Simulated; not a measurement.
## LuAs in the CsCl-type structure

Computed with an electronic-structure code (plane waves, PAW, 500 eV cutoff): r²SCAN, scalar-relativistic, no spin polarisation, Γ-centred 10×10×10 mesh, 0.05 eV Gaussian smearing; PAW files: the program's generated set soft_2.

```cif
data_structure
_symmetry_space_group_name_H-M 'P 1'
_symmetry_Int_Tables_number 1
_cell_length_a 3.4940
_cell_length_b 3.4940
_cell_length_c 3.4940
_cell_angle_alpha 90.000
_cell_angle_beta 90.000
_cell_angle_gamma 90.000
_cell_volume 42.66
loop_
_atom_site_label
_atom_site_type_symbol
_atom_site_fract_x
_atom_site_fract_y
_atom_site_fract_z
_atom_site_occupancy
Lu1 Lu 0.00000 0.00000 0.00000 1
As1 As 0.50000 0.50000 0.50000 1
```

This is a trial structure: such lanthanide and actinide compounds mostly take the rock-salt structure.

Problem. Which orbitals carry the states at the Fermi level, and how many states are there?

Solution. Within 0.1 eV of it: Lu 5d 51 %, As 4p 40 % (shares among the projected shells). The density of states at the Fermi level is about 0.53 states/eV per cell, averaged over 0.3 eV.

Density of states (tetrahedra, averaged over 0.4 eV; states/eV per cell of 2 atoms; energy in eV from the Fermi level; projections on Löwdin-orthogonalised atomic orbitals, summed over sites):

```csv
E,total,Lu 4f,Lu 5d,As 4p,Lu 6s,As 4s
-5.65,35.0,34.4,0.1,0.4,0.1,0.0
-5.25,0.6,0.2,0.1,0.2,0.1,0.0
-4.85,0.7,0.1,0.1,0.4,0.1,0.0
-4.45,1.8,0.1,0.5,1.1,0.1,0.0
-4.05,1.4,0.0,0.4,0.9,0.1,0.0
-3.65,1.2,0.0,0.3,0.8,0.0,0.0
-3.25,1.1,0.0,0.3,0.7,0.0,0.0
-2.85,0.9,0.0,0.2,0.6,0.0,0.0
-2.45,1.0,0.0,0.3,0.6,0.0,0.0
-2.05,0.9,0.0,0.3,0.6,0.0,0.0
-1.65,0.9,0.0,0.3,0.6,0.0,0.0
-1.25,1.0,0.0,0.3,0.6,0.0,0.0
-0.85,1.6,0.0,0.5,1.0,0.0,0.0
-0.45,1.2,0.0,0.4,0.7,0.0,0.0
-0.05,0.6,0.0,0.3,0.2,0.0,0.0
0.35,1.0,0.0,0.7,0.2,0.1,0.0
0.75,2.1,0.0,1.8,0.2,0.1,0.0
1.15,1.1,0.0,0.9,0.1,0.1,0.0
1.55,0.6,0.0,0.4,0.0,0.1,0.0
1.95,0.5,0.0,0.3,0.0,0.1,0.0
2.35,1.4,0.0,1.1,0.1,0.1,0.0
2.75,2.7,0.0,2.1,0.1,0.1,0.1
3.15,1.6,0.0,1.1,0.1,0.1,0.1
3.55,1.4,0.0,0.9,0.0,0.1,0.2
3.95,1.8,0.0,1.3,0.1,0.1,0.3
4.35,1.2,0.0,0.9,0.1,0.0,0.1
4.75,1.2,0.0,0.8,0.2,0.0,0.1
5.15,1.5,0.0,1.0,0.3,0.1,0.0
```

Formal charges Lu³⁺, As³⁻ balance and leave closed shells on every ion, yet the run finds no gap: the anions' valence bands overlap the cations' empty bands by 0.4 eV on the mesh. Semilocal functionals make gaps too small, by up to about 1 eV in such compounds, so the real crystal may have a narrow gap or be a semimetal.

Scalar-relativistic only: spin–orbit splittings of the heavy atoms' levels are missing. A displaced or strained copy of the relaxed cell lay 1.5 meV/atom lower, so the structure isn't a true minimum at this level, unless the mesh, which matters in a metal, makes it so.

Timing: of two timed runs behind this (r2SCAN single point; inputs of 2 atoms), the shorter took 17 s of wall time and the longer 20 s, on 2 threads of Arm Neoverse V1. Launch command: `dft run input.yaml --threads 2 --pin off --max-ram 2662MiB --backend cpu --events-out ev --progress --plain --runs-dir out`. The hosts were shared with other jobs. The program was a development build.
